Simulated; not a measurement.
# Structures of Re3P: which is lowest?

Plane-wave DFT with scalar-relativistic PAW potentials, cutoff 420 eV, Γ-centred meshes chosen by cell and gap, Gaussian smearing with energies taken to zero width. Every cell was relaxed (cell and atoms) in a run of its own, within the symmetry of its start. Functional: PBE.

Relaxed structures (starts from databases or built by putting these elements on another compound's sites):
A. P6_3/mmc, 8 atoms in the computed cell, a = 4.339 Å, c = 7.261 Å; sites (symmetry × multiplicity) Re -6m2 × 2 + 3m. × 4, P -6m2 × 2; start: built
B. Pm-3n, 8 atoms in the computed cell, a = 4.867 Å; sites (symmetry × multiplicity) Re -4m.2 × 6, P m-3. × 2; start: built

**Question.** Rank them by energy. Could pressure change the order?

**Answer.**
| structure | group | E − E(lowest) (meV/atom) | V (Å³/atom) | gap on mesh (eV) |
| --- | --- | --- | --- | --- |
| B | Pm-3n | 0.0 | 14.41 | 0.00 |
| A | P6_3/mmc | 21.2 | 14.80 | 0.00 |

B is lowest, 21 meV/atom under A. The lowest is also the densest of these, so pressure wouldn't bring one of the others in at first order. Other structures may lie lower than all of these, and vibrations aren't counted.

Spin-orbit coupling is left out, which matters for the bands of heavy elements.

Time and hardware: of two timed runs behind this (PBE cell relaxation; inputs of 8 atoms), the shorter took 59 s of wall time and the longer 3.2 min, on one thread of Arm Neoverse V2. Launch command: `dft run input.yaml --threads 1 --pin off --max-ram 2560MiB --backend cpu --events-out ev --progress --plain --runs-dir out`. The hosts were shared with other jobs. The program was a development build.
